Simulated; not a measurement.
The system is PtS.

```
Pt S
1.0
     0.00000    2.66755    2.66755
     2.66755    0.00000    2.66755
     2.66755    2.66755    0.00000
Pt S
1 1
Direct
  0.50000 0.50000 0.50000
  0.00000 0.00000 0.00000
```

The cell comes from a database or a generator and needn't be the stable form of this composition.

* Program: an electronic-structure code
* Task: relaxation of cell and atoms
* Functional: PBE
* Dispersion: D3(BJ)
* Potentials or basis: built-in PAW
* Cutoff: 420 eV (not typed: the program's choice for these potentials)
* k mesh: 9 × 9 × 9
* Occupations: fermi-dirac, width 0.05 eV
* Spin: no spin polarisation

At the start: volume 18.98 Å³/atom.

**Question.** How do energy, volume and symmetry change on relaxing?

**Answer.** It ends after 6 steps and the volume is 15.55 Å³/atom (-18.1 %); space group Fm-3m (No. 225, to 0.05 Å).

Step by step:
| step | energy change (eV) | largest force (eV/Å) | volume (Å³) |
| --- | --- | --- | --- |
| 1 | 0.0000 | 0.0000 | 37.96 |
| 2 | -0.4891 | 0.0000 | 32.68 |
| 3 | -0.5156 | 0.0000 | 30.30 |
| 4 | -0.5266 | 0.0000 | 31.19 |
| 5 | -0.5267 | 0.0000 | 31.11 |
| 6 | -0.5250 | 0.0000 | 31.11 |

Final structure:
```
Pt S
1.0
     0.00000    2.49615    2.49615
     2.49615    0.00000    2.49615
     2.49615    2.49615    0.00000
Pt S
1 1
Direct
  0.50000 0.50000 0.50000
  0.00000 0.00000 0.00000
```

Caveat: the volume moved by over 15 %; the plane-wave basis is chosen anew once the cell has moved, so the energies of steps on either side of that aren't comparable; pairwise dispersion overbinds metals, which lowers pressure and volume.

The PBE+D3(BJ) cell relaxation behind this (2 atoms in its input) took 4.9 s (wall time) on 2 threads of Arm Neoverse V1, with a peak memory of 0.31 GiB. Launch command: `dft run input.yaml --threads 2 --pin off --max-ram 5632MiB --backend cpu --events-out ev --progress --plain --runs-dir out`. The host was shared, so the time is rough. The program was a development build.
